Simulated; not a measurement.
# CuSe: relaxing cell and atoms

Aim: in CuSe, a borrowed structure type, volume estimated, relax cell and atoms, then read levels, charges and fields where it ends.

Program: an electronic-structure code. Level of theory: DFT, PBEsol, spin-orbit coupling, plane waves, PAW. These are calculated values, not measurements.

**1. The system as given**

It takes space group P6_3/mmc (No. 194, hexagonal). The conventional cell has a = 3.486 Å, b = 3.486 Å, c = 5.846 Å, α = 90.00°, β = 90.00°, γ = 120.00°. Se (site symmetry -3m) has 6 Cu at 2.49 Å as nearest neighbours. Cu (site symmetry -6m2) has 6 Se at 2.49 Å as nearest neighbours.

The coordinates stand in the input below.

The first density is read from a saved solution for the starting cell.

**2. The relaxation**

File input.yaml:

```yaml
crystal:
  lattice:
    - [1.74301346, 3.01898755, 0.0]
    - [-1.74301346, 3.01898755, 0.0]
    - [0.0, 0.0, 5.8457989]
  atoms:
    - { symbol: Se, position: [0.0, 0.0, 0.0] }
    - { symbol: Se, position: [0.0, 0.0, 0.5] }
    - { symbol: Cu, position: [0.3333, 0.3334, 0.25], spin: 1, spin_axis: [0.0, 0.0, 1.0] }
    - { symbol: Cu, position: [0.6666, 0.6667, 0.75], spin: 1, spin_axis: [0.0, 0.0, 1.0] }
  symmetry: { tolerance: 0.0003 }
kpoints:
  mp_grid: { grid: [7, 7, 4], shift: [0, 0, 0] }
magnetization:
  noncollinear: true
  spin_orbit: true
scf:
  occupations: { method: gaussian, width: 0.0817 }
  lower_state_search: "off"
hamiltonian:
  pseudopotentials: { kind: paw_fr }
  xc: pbesol
basis:
  ecutwfc: 420
  fft_grid_basis: typed
relax:
  max_steps: 40
  cell: { p_target: 0.0 }
  f_tol: 0.03
output:
  forces: true
  stress: true
  eigenvalues: true
  bader: true
  populations: true
  elf: true
  write_potential: true
  volumetric_format: npy
  dos:
    e_range: [-12, 8]
    de: 0.05
    projected: { site_lists: { Cu: [Cu], Se: [Se] } }
    method: { smearing: { sigma: 0.1, scheme: gaussian } }
  write_density: true
checkpoint:
  read: saved_state
```

Command:

```sh
dft run input.yaml --threads 2 --pin off --max-ram 2560MiB --backend cpu --events-out ev --progress --plain --runs-dir out
```

Q: Predict the outcome of this session. Wanted: moves; energy gained; largest move; cell; volume; pressure at the end; character; Bader charges; moments.

As calculated:

| quantity | value |
| --- | --- |
| moves | 6 |
| energy gained | 51.0 meV/atom |
| largest move | 0.00 Å |
| space group (0.01 Å), before / after | P6_3/mmc / P6_3/mmc |
| cell | a = 3.424 Å, b = 3.424 Å, c = 6.478 Å, α = 90.00°, β = 90.00°, γ = 60.00° |
| volume | 16.45 Å³/atom (+6.9 %) |
| pressure at the end | 0.00 GPa |
| formation energy (elements from separate runs) | 0.07 eV/atom |
| character | metal |
| density of states, mean within 0.25 eV of the Fermi level | 2.4 per eV per cell |
| Bader charges | Se -0.42, Cu +0.42 e |
| moments | none |

In words: The volume grew by 6.9 %, and the atoms end where they began within the cell; the energy fell by 51.0 meV per atom. The shape changed more than that tells: the edges moved by -2, -2, +11 %. With 12 symmetry operations imposed, the end may be a saddle point towards distortions that break them. The cell is metallic; within 0.25 eV of the Fermi level the density of states averages 2.4 per eV per cell, mostly Se p (65 %) and Cu d (23 %). By Bader's partition Cu gives up most (+0.42 e) and Se takes most (-0.42 e). No moment forms.

Limits of this run: the k mesh is coarse for a cell without a gap.

Cost: the run behind this (4 atoms in its input) needed 8.8 min (wall time) on 2 threads of Arm Neoverse N1, with a peak memory of 0.77 GiB. The host was shared, and the program was a development build.
